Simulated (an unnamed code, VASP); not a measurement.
# Zr36S (S/Zr(0001)) in two plane-wave programs, part 2 of 2

Wanted: the spread between two codes on one cell, functional and k mesh. Of the first pair: The structure shown is the start of the unnamed-code relaxation below; VASP solves that cell, so the two are compared at the walk's first step.

VASP 6.6.1 and the unnamed code.

So far. Step 4 (Side by side): The forces differ by 1.6 meV/Å r.m.s., which is 0.4 % of the r.m.s. force of 0.395 eV/Å (both taken over all components). Where the cell holds vacuum, a pressure given here is an average over it and none of the material. Step 5 (unnamed code: relaxation, PBE): This is the run of step 2 again, met here at its other cell.

### Step 6. VASP: single point, PBE, relaxed atoms in a fixed cell, pair 2

Level of this step: PBE; plane waves and PAW (Zr_sv, S) (VASP).

The same cell, functional, mesh and smearing now go to VASP, with its own data sets.

Contents of INCAR:

```
SYSTEM = Zr36S
PREC = Accurate
ENCUT = 400
EDIFF = 1E-06
NELM = 120
ISMEAR = -1
SIGMA = 0.1
LREAL = Auto
ALGO = Normal
GGA = PE
NBANDS = 256
LASPH = .TRUE.
LORBIT = 11
LWAVE = .FALSE.
LCHARG = .FALSE.
ISIF = 2
LDIPOL = .TRUE.
IDIPOL = 3
DIPOL = 0.5 0.5 0.467
LVHAR = .TRUE.
GGA_COMPAT = .FALSE.
NELMDL = -8
KPAR = 4
```

Contents of POSCAR:

```
Zr36S
1.0
    9.6900000000      0.0000000000      0.0000000000
    4.8450000000      8.3917861626      0.0000000000
    0.0000000000      0.0000000000     27.8845739641
Zr S
36 1
Direct
    0.2222222222      0.2222222222      0.3227591001
    0.0000000000      1.0000000000      0.4150214027
    0.2214416263      0.2214416263      0.5123099090
    0.9953001250      0.9953001250      0.6004144548
    0.2222222222      0.5555555556      0.3227591001
    0.0000000000      0.3333333333      0.4150214027
    0.2201366317      0.5565983508      0.5105051175
    0.9953001250      0.3427330833      0.6004144548
    0.2222222222      0.8888888889      0.3227591001
    1.0000000000      0.6666666667      0.4150214027
    0.2214416263      0.8904500808      0.5123099090
    0.9989587481      0.6671872926      0.5979470377
    0.5555555556      0.2222222222      0.3227591001
    0.3333333333      1.0000000000      0.4150214027
    0.5565983508      0.2201366317      0.5105051175
    0.3427330833      0.9953001250      0.6004144548
    0.5555555556      0.5555555556      0.3227591001
    0.3333333333      0.3333333333      0.4150214027
    0.5565983508      0.5565983508      0.5105051175
    0.3361261444      0.3361261444      0.5984805889
    0.5555555556      0.8888888889      0.3227591001
    0.3333333333      0.6666666667      0.4150214027
    0.5567718198      0.8882807568      0.5094021500
    0.3361261444      0.6610810446      0.5984805889
    0.8888888889      0.2222222222      0.3227591001
    0.6666666667      1.0000000000      0.4150214027
    0.8904500808      0.2214416263      0.5123099090
    0.6671872926      0.9989587481      0.5979470377
    0.8888888889      0.5555555556      0.3227591001
    0.6666666667      0.3333333333      0.4150214027
    0.8882807568      0.5567718198      0.5094021500
    0.6610810446      0.3361261444      0.5984805889
    0.8888888889      0.8888888889      0.3227591001
    0.6666666667      0.6666666667      0.4150214027
    0.8882807568      0.8882807568      0.5094021500
    0.6671872926      0.6671872926      0.5979470377
    0.1111111111      0.1111111111      0.6593694444
```

Contents of KPOINTS:

```
Automatic mesh
0
Gamma
4 4 1
0 0 0
```

The projector-augmented-wave data sets are Zr_sv and S (PBE family, release 64).

On the command line:

```sh
$ mpirun -np 4 vasp_std
```

Output:

```text
[... set-up lines as in an earlier step ...]
 entering main loop
       N       E                     dE             d eps       ncg     rms          rms(c)
DAV:   1     0.409300092698E+04    0.40930E+04   -0.20331E+05  2584   0.125E+03
DAV:   2     0.144673882911E+03   -0.39483E+04   -0.38693E+04  2344   0.416E+02
DAV:   3    -0.249820014037E+03   -0.39449E+03   -0.38436E+03  3248   0.875E+01
DAV:   4    -0.315107866190E+03   -0.65288E+02   -0.64415E+02  3776   0.340E+01
[...]
DAV:  41    -0.298619275466E+03   -0.25157E-05   -0.89973E-07  1288   0.762E-04    0.515E-04
DAV:  42    -0.298619278338E+03   -0.28716E-05   -0.65116E-07  1256   0.433E-04    0.739E-04
DAV:  43    -0.298619278751E+03   -0.41324E-06   -0.56742E-07  1240   0.716E-04
   1 F= -.29861928E+03 E0= -.29764199E+03  d E =-.195457E+01
```

Hardware: 4 MPI ranks of Intel Xeon Platinum 8488C (Sapphire Rapids), shared host.

OUTCAR, selected parts (step 6):

```text
  Total      -13.4350796    -13.4350796    -11.5685840      0.0000000      0.0000000      0.0000000
  in kB       -9.4931125     -9.4931125     -8.1742627      0.0000000      0.0000000      0.0000000
  external PRESSURE =      -9.0534959 kB  Pullay stress =       0.0000000 kB

 POSITION                                       TOTAL-FORCE (eV/Angst)
 -----------------------------------------------------------------------------------
      3.23000      1.86484      9.00000         0.009748      0.005628      0.454355
      0.00000      0.00000     11.57270         0.015060      0.008695     -0.366033
      3.21865      1.85829     14.28554         0.001615      0.000932      0.002037
     14.46669      8.35235     16.74230        -0.001011     -0.000583     -0.002250
      4.84500      4.66210      9.00000        -0.008321      0.004804      0.453945
      1.61500      2.79726     11.57270         0.000000     -0.017390     -0.366033
      4.82984      4.67085     14.23522         0.000742     -0.000428     -0.001871
     11.30500      2.87614     16.74230         0.000000      0.001167     -0.002250
      6.46000      7.45937      9.00000        -0.000000     -0.011256      0.454355
      3.23000      5.59452     11.57270         0.010902     -0.006294     -0.568158
      6.46000      7.47247     14.28554         0.000000     -0.001865      0.002037
     12.91243      5.59889     16.67350        -0.001738      0.001003      0.005759
      6.46000      1.86484      9.00000        -0.000000     -0.009608      0.453945
      3.23000      0.00000     11.57270        -0.015060      0.008695     -0.366033
[...]
-----------------------------------------------------------------------------------
    total drift:                               -0.000009     -0.000005      0.005856

  FREE ENERGIE OF THE ION-ELECTRON SYSTEM (eV)
  ---------------------------------------------------
  free  energy   TOTEN  =      -298.6192787509 eV

  energy  without entropy=     -296.6647102582  energy(sigma->0) =     -297.64199450

[... 2 parts as in an earlier step ...]

[... 1 further part left out ...]
[key lines of the parts left out:]
E-fermi :   0.8338
```

### Step 7. Side by side

Both answers:

```
                                   quantity  unnamed  VASP  difference
 work function, lower of the two faces (eV)    4.17  4.18        0.00
work function, higher of the two faces (eV)    4.29  4.29        0.00
```

Forces on 10 of the 37 atoms, those with the largest forces and the largest differences (eV/Å; atoms numbered as in POSCAR):

```
atom         unnamed x, y, z            VASP x, y, z
 Zr1     0.009, 0.005, 0.458     0.010, 0.006, 0.454
 Zr9    0.000, -0.011, 0.458    0.000, -0.011, 0.454
Zr10   0.011, -0.006, -0.567   0.011, -0.006, -0.568
Zr13    0.000, -0.010, 0.457    0.000, -0.010, 0.454
Zr24     0.000, 0.003, 0.000     0.000, 0.004, 0.004
Zr25    -0.009, 0.005, 0.458    -0.010, 0.006, 0.454
Zr26    0.000, 0.013, -0.567    0.000, 0.013, -0.568
Zr32    0.003, -0.002, 0.000    0.003, -0.002, 0.004
Zr34  -0.011, -0.006, -0.567  -0.011, -0.006, -0.568
 S37    0.000, 0.000, -0.001     0.000, 0.000, 0.012
```

The forces differ by 1.9 meV/Å r.m.s., which is 1.1 % of the r.m.s. force of 0.182 eV/Å (both taken over all components). Where the cell holds vacuum, a pressure given here is an average over it and none of the material.

### Step 8. What came out

```json
{"r.m.s. force difference (single point, PBE, start cell, pair 1)": "0.41 % of the r.m.s. force", "r.m.s. force difference (single point, PBE, relaxed atoms in a fixed cell, pair 2)": "1.9 meV/Å"}
```

**Reading.** The r.m.s. force difference is 1.9 meV/Å (single point, PBE, relaxed atoms in a fixed cell, pair 2), within the 12 meV/Å picked in this series as the mark of a large difference. How closely two codes agree says nothing of how well the functional describes the real material.

[Lines on the potential files, build, host, timing and source positions are cut from VASP's logs without a mark.]

[Logs are printed without paths, hosts, clocks, repeated set-up lines and the standing remarks that a program may print on its own settings, such as how far it seeks lower states.]

[Hosts, paths, dates, database ids (printed as entryN), source tags and the programs' standing remarks are cut or masked in the printed files.]

[VASP runs that did not converge can be left out without a line of their own.]
